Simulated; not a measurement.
These are results of DFT PBE, scalar-relativistic, plane waves, PAW, not measurements. All cells share a 420 eV cutoff and Γ-centred k meshes spaced at most about 0.3 Å⁻¹ (about 0.25 or finer for metals, 2π included). Spin is collinear in cells that carry moments; the others ran without spin or lost their moments.

Each guess is relaxed in cell and atoms at zero pressure, on a coarse mesh first where it starts far from rest and then on a converged one. The steps can't lower the symmetry of the start, but it can rise. Energies are static (0 K, no zero-point motion).

Two unrelaxed guesses for Y₂ScAs₃:

A.

Space group P6/mmm (No. 191). a = 6.230 Å, b = 6.230 Å, c = 3.769 Å, α = 90.00°, β = 90.00°, γ = 120.00°
```tsv
atom	site	symmetry	x	y	z
Y	2c	-6m2	0.3333	0.6667	0.0000
Sc	1a	6/mmm	0.0000	0.0000	0.0000
As	3g	mmm	0.5000	0.0000	0.5000
```

B.

Space group R-3m:H (No. 166). a = 6.508 Å, b = 6.508 Å, c = 12.081 Å, α = 90.00°, β = 90.00°, γ = 120.00°
```
atom  site  symmetry       x       y       z
   Y    6c        3m  0.3333  0.6667  0.4292
  Sc    3a       -3m  0.0000  0.0000  0.0000
  As    9e      .2/m  0.1667  0.3333  0.3333
```

Question: Where do they end, and which end is lower?

Answer: A ends lower, by 284 meV/atom. A: P6/mmm at 21.1 Å³/atom → P6/mmm at 26.6 Å³/atom; B: R-3m at 24.6 Å³/atom → R-3m at 29.1 Å³/atom. Counting As atoms around Sc and Y (those within 1.25 times the shortest such distance or 1.15 times the sum of covalent radii, 1.27 where that leaves under three; the shortest distance is added where it exceeds 1.18 times the sum of covalent radii), the end of A has Y 6, Sc 12 from 3.9 Å and the end of B has Y 3, Sc 6. End of A. Conventional cell: a = 6.742 Å, c = 4.052 Å. Around Y lie 6 As at 2.81 Å, 5 Y at 3.89–4.05 Å and 3 Sc at 3.89 Å; around Sc lie 6 Y at 3.89 Å, 12 As at 3.93 Å and 2 Sc at 4.05 Å; As has 4 Y at 2.81 Å, 4 As at 3.37 Å and 4 Sc at 3.93 Å. End of B. Conventional cell: a = 5.822 Å, c = 17.839 Å. Y has 3 As at 2.77 Å, 3 Y at 3.70 Å and 1 Sc at 3.75 Å; around Sc lie 6 As at 2.91 Å and 2 Y at 3.75 Å; around As lie 2 Y at 2.77 Å, 2 Sc at 2.91 Å and 4 As at 2.91 Å.

Ends held by symmetry can be saddle points. Neither end is the lowest form computed: that has space group P-6m2 (No. 187) and lies 95 meV/atom below the better end. The magnetic state reached may not be the lowest. Some types were kept out of the candidates beforehand, so the set may lack a known form.
